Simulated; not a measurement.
An input (plane waves, PAW) for ThIr5 (CaCu5-type structure) that has something wrong with it:

```yaml
crystal:
  lattice:
    - [5.329617454931, 7.88676849124e-11, 0.0]
    - [-2.664808727534, 4.615584108384, 0.0]
    - [0.0, 0.0, 4.3673446384]
  atoms:
    - { symbol: Th, position: [0.0, 0.0, 0.0] }
    - { symbol: Ir, position: [0.3333333333333, 0.6666666666667, 0.0] }
    - { symbol: Ir, position: [0.6666666666667, 0.3333333333333, 0.0] }
    - { symbol: Ir, position: [0.5, 0.0, 0.5] }
    - { symbol: Ir, position: [0.5, 0.5, 0.5] }
    - { symbol: Ir, position: [0.0, 0.5, 0.5] }
basis:
  ecutwfc: 420
  ecutrho_ratio: 4
kpoints:
  mp_grid: { grid: [0, 6, 8] }
hamiltonian:
  xc: pbe
scf:
  occupations: { method: gaussian, width: 0.05 }
  max_iter: 80
output:
  forces: true
  stress: true
```

Launched as:
```sh
dft run input.yaml --threads 4 --pin off --max-ram 8192MiB --backend cpu --events-out ev --progress --plain --runs-dir out
```

Q: What is wrong with it?

A: A k-mesh with a zero. Against the sound input: kpoints.mp_grid.grid: [6, 6, 8] → [0, 6, 8] (the cap on iterations is only a precaution).

What the program printed:

```
Error: invalid value for `kpoints.mp_grid.grid`: each dimension must be in 1..=255
```

The input was refused before any iteration. Cost: 0.11 s on 4 threads of AMD EPYC 7R43 64-Core Processor (Zen 3), with other jobs on the host, peak memory 0.091 GiB. The run before the change (PBE, 420 eV, 6×6×8 mesh) gave:

| run | P (GPa) | gap on the mesh (eV) | cell moment (μB) | largest force component (eV/Å) |
| --- | --- | --- | --- | --- |
| sound | 0.0 | metal | – | 0.000 |

The start was a prototype's sites filled with these elements; the Crystallography Open Database holds the compound in this structure.
